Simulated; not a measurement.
**CaMnGa: input and output**

input.yaml

```yaml
crystal:
  lattice:
    - [4.253447, 0.0, 0.0]
    - [0.0, 4.253447, 0.0]
    - [0.0, 0.0, 7.310298]
  atoms:
    - { symbol: Mn, position: [0.0, 0.0, 0.0] }
    - { symbol: Mn, position: [0.5, 0.5, 0.0] }
    - { symbol: Ca, position: [0.5, 0.0, 0.6616] }
    - { symbol: Ca, position: [0.0, 0.5, 0.3384] }
    - { symbol: Ga, position: [0.5, 0.0, 0.2197] }
    - { symbol: Ga, position: [0.0, 0.5, 0.7803] }
  symmetry: { tolerance: 0.0003 }
kpoints:
  mp_grid: { grid: [7, 7, 4], shift: [0, 0, 0] }
  band_path:
    path:
      - [0.0, 0.0, 0.0]
      - [0.0, 0.5, 0.0]
      - [0.5, 0.5, 0.0]
      - [0.0, 0.0, 0.0]
      - [0.0, 0.0, 0.5]
      - [0.0, 0.5, 0.5]
      - [0.5, 0.5, 0.5]
      - [0.0, 0.0, 0.5]
    npoints: 7
magnetization:
  noncollinear: true
  spin_orbit: true
scf:
  occupations: { method: fermi_dirac }
  lower_state_search: "off"
  max_iter: 200
hamiltonian:
  pseudopotentials: { kind: paw_fr }
  xc: pbe
basis:
  ecutwfc: 420
  fft_grid_basis: typed
output:
  forces: true
  stress: true
  eigenvalues: true
  bader: true
  populations: true
  elf: true
  write_potential: true
  volumetric_format: npy
  dos:
    e_range: [-12, 8]
    de: 0.05
    projected: { site_lists: { Ca: [Ca], Ga: [Ga], Mn: [Mn] } }
    method: { smearing: { sigma: 0.1, scheme: gaussian } }
checkpoint:
  read: saved_state
```

The saved state is an earlier solution for the same cell, perhaps on another mesh. The state carries no moments; the state need not be the lowest.

Excerpt of what it printed:

```
Pseudopotentials: kind: paw_fr
Pseudopotential: Mn, paw_fr, valence charge 15, recommended cutoff 420 eV (normal), Mn.paw#standard-fr
Pseudopotential: Ca, paw_fr, valence charge 10, recommended cutoff 420 eV (normal), Ca.paw#standard-fr
Pseudopotential: Ga, paw_fr, valence charge 13, recommended cutoff 420 eV (normal), Ga.paw#standard-fr
Functional definition: PBE
  exchange = pbe_x(kappa = kappa, mu = beta*pi^2/3)
  correlation = pbe_c(beta = beta)
Crystal: 6 atoms, lattice volume = 132.257 Å³
Basis set: ecut = 420 eV, 2561 PW (Γ), exchange–correlation on 60×60×100 points (8 copies of the dense FFT grid, shifted against one another)
Bands: 92, of which v1, the nominal top of the filled ones, is band 76 counted from 1 (75 counted from 0)
Symmetry: 16 space group operations + 16 with time reversal
Magnetic group: BNS 129.412 (UNI 1072), of the structure as read, at distance tolerance 1.5e-3 Å
k-points: 30 of 196
Initial density: read from a saved state, or passed on in memory by an earlier SCF of this step, an earlier step, the calling program or the single point that the run made first
Functional: x = pbe(κ = 0.804, μ = 0.2195), c = pbe(β = 0.0667)
SCF iter   1: F=—  Δρ=4.14e-3  dr2=3.38e-3  dr2_m=0.00e0 (ungated)  |M|=0.00e0 ∫|m|=0.00e0 μB
SCF iter   2: F=—  Δρ=3.06e-3  dr2=5.22e-3  dr2_m=0.00e0 (ungated)  |M|=0.00e0 ∫|m|=0.00e0 μB
SCF iter   3: F=—  Δρ=2.32e-3  dr2=2.38e-3  dr2_m=0.00e0 (ungated)  |M|=0.00e0 ∫|m|=0.00e0 μB
SCF iter   4: F=—  Δρ=1.21e-3  dr2=7.43e-4  dr2_m=0.00e0 (ungated)  |M|=0.00e0 ∫|m|=0.00e0 μB
SCF iter   5: F=—  Δρ=1.77e-4  dr2=8.82e-5  dr2_m=0.00e0 (ungated)  |M|=0.00e0 ∫|m|=0.00e0 μB
SCF iter   6: F=—  Δρ=8.27e-5  dr2=1.20e-5  dr2_m=0.00e0 (ungated)  |M|=0.00e0 ∫|m|=0.00e0 μB
SCF iter   7: F=—  Δρ=4.45e-5  dr2=3.46e-6  dr2_m=0.00e0 (ungated)  |M|=0.00e0 ∫|m|=0.00e0 μB
SCF iter   8: F=—  Δρ=3.31e-5  dr2=2.19e-6  dr2_m=0.00e0 (ungated)  |M|=0.00e0 ∫|m|=0.00e0 μB
SCF iter   9: F=-18997.1340 eV  Δρ=4.35e-6  dr2=3.43e-8  dr2_m=0.00e0 (ungated)  |M|=0.00e0 ∫|m|=0.00e0 μB
Magnetization: |M| = 0.0000 μB,  M = (+0.0000, +0.0000, +0.0000) μB
Absolute magnetization: 0.0000 μB (∫|m|)
  site 0: m = (+0.0000, +0.0000, +0.0000) μB, |m| = 0.0000 μB  (R = 1.10 Å)
  site 1: m = (+0.0000, +0.0000, +0.0000) μB, |m| = 0.0000 μB  (R = 1.10 Å)
  site 2: m = (+0.0000, +0.0000, +0.0000) μB, |m| = 0.0000 μB  (R = 1.29 Å)
  site 3: m = (+0.0000, +0.0000, +0.0000) μB, |m| = 0.0000 μB  (R = 1.29 Å)
  site 4: m = (+0.0000, +0.0000, +0.0000) μB, |m| = 0.0000 μB  (R = 1.10 Å)
  site 5: m = (+0.0000, +0.0000, +0.0000) μB, |m| = 0.0000 μB  (R = 1.10 Å)
Free energy (F): -18997.1340 eV
Harris-Foulkes:  -18997.1340 eV  (|F-HF|=2.23e-8)
Internal energy: -18996.7729 eV  (E = F + TS)
E sigma→0 (E₀):  -18996.9535 eV
Entropy (-TS):   -0.3611 eV (-60.175 meV/atom)
Fermi energy:    8.8263 eV
--- Per-component energies (eV) ---
  E_band       = -968.7286
  E_kinetic    = 1392.1672
  E_local      = -11387.2683  (includes V_loc(G=0)·N_el)
  E_nonlocal   = 1457.1846
  E_hartree    = 4928.5075
  E_xc         = -636.5722
  E_vxc        = -744.5243  (∫ρ·V_xc dr)
  E_paw        = -8290.8412  (= ΣΔE_a)
  E_vpaw       = -1543.2879  (= ΣTr[D̂ρ^β])
  E_aug_tail   = -0.0002  (compensation charges beyond the density's cutoff)
  E_ewald      = -6459.9504
  E_smearing   = -0.3611  (= −TS)
--- Forces (eV/Å), atoms counted from 1 ---
  atom   1  Mn     0.0000     0.0000     0.0000
  atom   2  Mn     0.0000     0.0000     0.0000
  atom   3  Ca     0.0000     0.0000     0.6030
  atom   4  Ca     0.0000     0.0000    -0.6030
  atom   5  Ga     0.0000     0.0000    -1.2090
  atom   6  Ga     0.0000     0.0000     1.2090
--- Stress (GPa, compression-positive) ---
       -9.1316       0.0000       0.0000
        0.0000      -9.1316       0.0000
        0.0000       0.0000      -5.3193
  P = ⅓ Tr σ = -7.8609 GPa (-78.609 kbar)
--- Löwdin populations: 6 sites ---
  site symbol       q [e]
     0     Mn     14.5760
     1     Mn     14.5760
     2     Ca      8.4965
     3     Ca      8.4965
     4     Ga     14.4860
     5     Ga     14.4860
  spilling = 0.0116 (of n_electrons = 76.0000)
--- Bader charges: 6 sites ---
  site symbol  charge [e]  shift [e]  m_x [muB]  m_y [muB]  m_z [muB]
     0     Mn     -0.1491     0.0000     0.0000     0.0000     0.0000
     1     Mn     -0.1491     0.0000     0.0000     0.0000     0.0000
     2     Ca      1.2625     0.0000     0.0000     0.0000     0.0000
     3     Ca      1.2625     0.0000     0.0000     0.0000     0.0000
     4     Ga     -1.1134     0.0000     0.0000     0.0000     0.0000
     5     Ga     -1.1134     0.0000     0.0000     0.0000     0.0000
```

Origin: a known structure type with other elements, at an estimated volume, so it need not be a known compound. Caveats: started without moments under time reversal, so no moment could form.

Run time: the run behind this (6 atoms in its input) took 91 s (wall time) on 2 threads (processor not recorded). The program was a development build.
